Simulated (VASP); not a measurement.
Wanted: the native input for a VASP 6.6.1 run.

```yaml
Task: relaxation of the atoms
Functional: PBE
Potentials_or_basis: VASP PAW PBE potentials, release 64 (Ge_d, Se)
Cutoff: 520 eV
k_mesh: 1 × 1 × 1
Occupations: gaussian, width 0.01 eV
Spin: no spin polarisation
Further_INCAR_settings: ALGO = Normal; EDIFF = 1e-07; IBRION = 2; EDIFFG = -0.01; NSW = 60
```

The structure of GeSe (Germanium monoselenide) lies in POSCAR:

```
GeSe
1.0
    9.0000000000      0.0000000000      0.0000000000
    0.0000000000      9.0000000000      0.0000000000
    0.0000000000      0.0000000000     12.0000000000
Ge Se
1 1
Direct
    0.5029580000      0.5023380000      0.4152480000
    0.4996090000      0.5006340000      0.5926550000
```

The cell isn't the ideal one: atoms moved at random, drawn with an rms of 0.02 Å.

The input as run:

INCAR

```
ALGO = Normal ; EDIFF = 1E-7
EDIFFG = -0.01 ; ENCUT = 520
GGA = PE ; IBRION = 2
ISIF = 2 ; ISMEAR = 0
LASPH = True ; LCHARG = False
LREAL = False ; LWAVE = False
NELM = 100 ; NSW = 60
PREC = Accurate ; SIGMA = 0.01
```

KPOINTS

```
k-points
0
Gamma
  1 1 1
```

Potentials or basis: VASP PAW PBE potentials, release 64 (Ge_d, Se).

Run with:

```sh
$ cat potpaw_PBE.64/Ge_d/POTCAR potpaw_PBE.64/Se/POTCAR > POTCAR
$ mpirun -np 1 vasp_gam > vasp.out
```

Results of the run:

The energy gained by relaxing is 4.9 meV/atom and the ionic steps are 3. The gap between the frontier levels is 3.33 eV.

It took 110 s on 1 thread of Intel(R) Xeon(R) Platinum 8488C (Sapphire Rapids) (shared host), peak memory 0.87 GiB.
